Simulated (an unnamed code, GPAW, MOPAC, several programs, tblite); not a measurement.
# CaO (honeycomb monolayer) from semi-empirical methods to plane-wave DFT

CaO as a honeycomb monolayer, relaxed with r2SCAN in the unnamed code, was computed with several methods. The sheet's in-plane cell has a = 3.760 Å, b = 3.760 Å (γ = 120.0°), and its outermost atoms lie 0.00 Å apart along the normal. Around Ca lie 3 O at 2.17 Å; around O lie 3 Ca at 2.17 Å. These are computed values for a spin-unpolarised cell that may be hypothetical; none is a measurement.

```
CELL_PARAMETERS angstrom
3.76040 0.00000 0.00000
-1.88020 3.25661 0.00000
0.00000 0.00000 24.60000
ATOMIC_POSITIONS crystal
Ca 0.33333 0.66667 0.33333
O 0.66667 0.33333 0.33333
```
The sheet repeats along a and b alone.

Gaps and times are for a single point on this cell. Times are rough, from shared hosts (Intel Xeon Platinum 8559C), and each method has its own mesh and cell size. A dagger marks a closed or tiny gap in a crystal that DFT finds insulating: a failure of the method or a wrong SCF state. PM6 (MOPAC), PM7 (MOPAC), GFN1-xTB (tblite), GFN2-xTB (tblite) treat a cluster of cells at its zone centre, which samples few k points: where these miss a band edge, the gap comes out too large for that reason alone. Gaps from k meshes are read at a limited set of points (mesh, symmetry points, PBE's band edges), so each method's own least gap may be somewhat smaller. xTB and the PM methods were fitted mostly to molecules, and can miss a solid's gap by electronvolts. Minimal bases can be far off for gaps. GLLB-SC's gap includes the derivative discontinuity. d marks a direct gap, i an indirect one (no mark: not told apart).

```csv
method,kind,gap (eV),atoms computed,processor time
PM6 (MOPAC),semi-empirical,9.09,18,–
PM7 (MOPAC),semi-empirical,4.84,18,–
GFN1-xTB (tblite),tight binding,1.02,18,–
GFN2-xTB (tblite),tight binding,0.23†,18,–
light PBE (260 eV and a coarse mesh),light plane-wave,2.51 i,2,2.7 s
PBE,semilocal,2.57 i,2,6.2 s
PBE/single zeta (GPAW),small basis,3.07 i,2,–
r2SCAN,semilocal,3.10 i,2,21 s
GLLB-SC (GPAW),model potential,7.21,2,–
```

Against r2SCAN (3.10 eV) and with closed or daggered gaps left aside, the nearest gap at the points sampled is that of PBE/single zeta (GPAW) (-0.03 eV) and the farthest that of PM6 (MOPAC) (+5.99 eV). r2SCAN is only a yardstick of convenience: semilocal gaps usually lie below measured ones, which GLLB-SC and hybrids aim to mend.
